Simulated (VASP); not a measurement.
Write the native input for VASP 6.6.1 that does the following.

* Task: single point
* Functional: PBE
* Potentials or basis: VASP PAW PBE potentials, release 64 (Si, S)
* Cutoff: 520 eV
* k mesh: 6 × 6 × 6
* Occupations: gaussian, width 0.1 eV
* Spin: no spin polarisation
* Dipole correction: no
* Further INCAR settings: ALGO = Normal; EDIFF = 1e-07; NBANDS = 22

The structure of SiS4 lies in POSCAR:

```
SiS4
1.0
   -2.5063793635      2.5063793635      4.9075526797
    2.5063793635     -2.5063793635      4.9075526797
    2.5063793635      2.5063793635     -4.9075526797
Si S
1 4
Direct
    0.0000000000      0.0000000000      0.0000000000
    0.2370000000      0.2370000000      0.0000000000
    0.7630000000      0.7630000000      0.0000000000
    0.5000000000      0.0000000000      0.5000000000
    0.0000000000      0.5000000000      0.5000000000
```

The cell was built by a generator and needn't be a form met in nature.

These files were run (other wordings do the same):

INCAR

```
PREC     = Accurate       # precision mode
ENCUT    = 520            # plane-wave cutoff, eV
EDIFF    = 1E-7           # SCF threshold, eV
ISMEAR   = 0              # smearing method
SIGMA    = 0.1            # smearing width, eV
LREAL    = F              # projectors in reciprocal space
LASPH    = T              # aspherical terms in the spheres
NELM     = 60             # most SCF steps
ALGO     = Normal         # electronic algorithm
ISIF     = 2              # what is computed and relaxed
LWAVE    = F              # write WAVECAR
LCHARG   = F              # write CHGCAR
GGA      = PE             # functional
NBANDS   = 22             # bands
```

KPOINTS

```
Automatic mesh
0
Gamma
  6 6 6
```

Potentials or basis: VASP PAW PBE potentials, release 64 (Si, S).

Launch:

```sh
$ cat potpaw_PBE.64/Si/POTCAR potpaw_PBE.64/S/POTCAR > POTCAR
$ mpirun -np 1 vasp_std > vasp.out
```

It gave:

The pressure is -10.4 GPa, the largest force is 1.749 eV/Å and the band gap on the k mesh is none (metal or under the smearing width).

Caveat: forces of over 1 eV/Å show positions far from the minimum, so gaps and moduli don't describe the material at rest.

Run time: 4.1 min on 1 thread of Intel(R) Xeon(R) Platinum 8175M CPU @ 2.50GHz (Skylake/Cascade Lake) (shared host), peak memory 0.33 GiB.
